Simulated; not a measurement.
These are results of DFT PBE, scalar-relativistic, plane waves, PAW, not measurements. Settings: cutoff 420 eV, Γ-centred meshes spaced at most about 0.3 Å⁻¹, and about 0.25 Å⁻¹ or finer for metals (2π included), Gaussian smearing. Collinear spin in cells that started with moments and kept them past the coarse steps, no spin elsewhere.

Temperature and zero-point effects are left out.

Two forms of TiRh3 were relaxed alike.

A. (no spin)

Space group Cmmm (No. 65). a = 5.466 Å, b = 7.501 Å, c = 2.799 Å, α = 90.00°, β = 90.00°, γ = 90.00°
```
atom  site  symmetry       x       y       z
  Ti    2c       mmm  0.5000  0.0000  0.5000
  Rh    2d       mmm  0.0000  0.0000  0.5000
  Rh    4e     ..2/m  0.2500  0.2500  0.0000
```

B. (site moments under 0.1 μB)

Space group P6/mmm (No. 191). a = 5.147 Å, b = 5.147 Å, c = 2.638 Å, α = 90.00°, β = 90.00°, γ = 120.00°
| atom | site | symmetry | x | y | z |
| --- | --- | --- | --- | --- | --- |
| Ti | 1a | 6/mmm | 0.0000 | 0.0000 | 0.0000 |
| Rh | 3g | mmm | 0.5000 | 0.0000 | 0.5000 |

Problem. Which would you expect to be lower, and how large is the difference?

Solution. A is lower, by 0.40 eV/atom. A has Ti and Rh ordered on fcc sites, space group Cmmm (No. 65), 14.3 Å³/atom and no gap on its mesh; B has space group P6/mmm (No. 191), 15.1 Å³/atom and no gap. Counting all near atoms (those within 1.25 times the shortest distance at each site), A has Ti 12, Rh 12 and B has Ti 14, Rh 10. The denser one is the lower, and pressure would at first widen the difference. Both come from invented guesses. The part of the Crystallography Open Database at hand lists TiRh3 in space group No. 221, which no cell shown has.

Cells relaxed within their symmetry can be saddle points. The Cmmm cell of TiRh3 came from shaking the P6/mmm one.

Time and hardware: of two of the runs behind this (PBE cell relaxation; inputs of 4 atoms), the shorter took 2.1 min of wall time and the longer 4.5 min, on one thread of Intel Xeon Platinum 8488C (Sapphire Rapids). Launch command: `dft run input.yaml --threads 1 --pin off --max-ram 2560MiB --backend cpu --events-out ev --progress --plain --runs-dir out`. The hosts were shared, so the times are rough. The program was a development build.
